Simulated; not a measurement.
## Orderings of TiMo4 on the bcc lattice

The calculation used DFT PBE, scalar-relativistic, plane waves, PAW. All cells share a 420 eV cutoff and Γ-centred k meshes spaced about 0.3 Å⁻¹ or finer (0.25 for metals, 2π included). No spin polarisation.

All energies are static (0 K, no zero-point motion). Each row is a relaxed arrangement of Ti and Mo on shared sites of the bcc type. The column n gives the unlike atoms among the 8 nearest shared sites, averaged over those sites; energies count from the lowest row.

| row | space group | source | atoms | n (of 8) | V (Å³/atom) | gap on mesh (eV) | ΔE (meV/atom) |
| --- | --- | --- | --- | --- | --- | --- | --- |
| 1 | Fmmm (No. 69) | invented | 5 | 1.60 | 15.87 | 0 | 89 |
| 2 | C2/m (No. 12) | invented | 5 | 2.40 | 15.79 | 0 | ? |
| 3 | R-3m (No. 166) | invented | 5 | 3.20 | 15.76 | 0 | 0 |
| 4 | I4/m (No. 87) | invented | 5 | 3.20 | 15.77 | 0 | 14 |
| 5 | I4/mmm (No. 139) | invented | 5 | 3.20 | 15.80 | 0 | 21 |

The cell of row 2:

```yaml
crystal:
  lattice:
    - [6.45813, -2.22121, 0.00000]
    - [6.45813, 2.22121, 0.00000]
    - [-0.38961, 0.00000, 2.75251]
  atoms:
    - { symbol: Ti, position: [0.00000, 0.00000, 0.00000] }
    - { symbol: Mo, position: [0.80066, 0.80066, 0.20830] }
    - { symbol: Mo, position: [0.39884, 0.39884, 0.59029] }
    - { symbol: Mo, position: [0.60116, 0.60116, 0.40971] }
    - { symbol: Mo, position: [0.19934, 0.19934, 0.79170] }
```

Question: Estimate the missing energy, and say where the row ranks.

Answer: 39 meV/atom, above row 5 and below row 1. The energy falls with n on the whole, though n alone doesn't fix it. Rows 3 and 4 share n and still differ by 14 meV/atom, so farther pairs, strain or a change of electronic state count too. Row 2: Ti is surrounded by 6 Mo at 2.72–2.74 Å, 2 Ti at 2.78 Å and 6 Mo at 3.14–3.15 Å; around Mo on its first site lie 7 Mo at 2.70–2.78 Å, 1 Ti at 2.72 Å, 5 Mo at 3.14–3.18 Å and 1 Ti at 3.14 Å; around Mo on its second site lie 6 Mo at 2.70–2.78 Å, 2 Ti at 2.74 Å, 2 Ti at 3.15 Å and 4 Mo at 3.16–3.22 Å.

The k mesh leaves some 4 meV/atom of noise in the energy of each metallic cell. Only small cells were tried. Some structure types and database cells were kept out of the candidates from the start, so a known form may be missing.

Wall-clock times, where recorded: PBE cell relaxation (10 runs, 5 atoms), 16 s to 5.4 min each on one thread; PBE phonon run, 7.5 min on 3 threads. They ran on Arm Neoverse V2. Launch command of the longest: `dft run input.yaml --threads 3 --pin off --max-ram 7680MiB --backend cpu --events-out ev --progress --plain --runs-dir out`. Each time covers all that its run computed. The hosts were shared, so the times are rough. The program was a development build.
